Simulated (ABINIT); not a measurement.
The system is VAs.

```xyz
2
Lattice="3.0681 0.0000 0.0000 0.0000 3.0681 0.0000 0.0000 0.0000 3.0681" Properties=species:S:1:pos:R:3 pbc="T T T"
V     0.0000    0.0000    0.0000
As    1.5341    1.5341    1.5341
```

The cell was built by a generator and needn't be a form met in nature.

```yaml
Program: ABINIT 10.8.3 (patched build)
Task: relaxation of cell and atoms
Functional: LDA
Potentials_or_basis: JTH PAW LDA v2.0 sp
Cutoff: 408 eV
k_mesh: 7 × 7 × 7
Occupations: fermi-dirac, width 0.05 eV
Spin: collinear spin, ferromagnetic start
Starting_moments: "[2.0, 0.0] μB"
Hubbard_terms: V d U = 4.5 eV, J = 0.9 eV
```

At the start: pressure 5.2 GPa; volume 14.44 Å³/atom.

How do energy, volume and symmetry change on relaxing?

Over 4 steps the energy falls by 8.7 meV/atom and the volume is 14.99 Å³/atom (+3.8 %); space group Pm-3m (No. 221, to 0.05 Å); moment 2.23 μB per cell.

Step by step:
```
step  energy change (eV)  largest force (eV/Å)  pressure (GPa)  volume (Å³)
   1              0.0000                0.0000            5.17        28.88
   2             -0.0116                0.0000            2.93        29.34
   3             -0.0173                0.0000            0.01        29.97
   4             -0.0173                0.0000            0.00        29.97
```

Final structure:
```cif
data_structure
_symmetry_space_group_name_H-M 'P 1'
_symmetry_Int_Tables_number 1
_cell_length_a 3.1063
_cell_length_b 3.1063
_cell_length_c 3.1063
_cell_angle_alpha 90.000
_cell_angle_beta 90.000
_cell_angle_gamma 90.000
_cell_volume 29.97
loop_
_atom_site_label
_atom_site_type_symbol
_atom_site_fract_x
_atom_site_fract_y
_atom_site_fract_z
_atom_site_occupancy
V1 V 0.00000 0.00000 0.00000 1
As1 As 0.50000 0.50000 0.50000 1
```

Caveat: this set keeps more shells in the core, which shifts pressures and gaps; the U is typed as a test and isn't derived for this compound.

Timing: the LDA+U cell relaxation behind this (2 atoms in its input) took 38 s (wall time) on one thread of Arm Neoverse V2. The command was `abinit run.abi > log 2>&1`. The host was shared with other jobs.
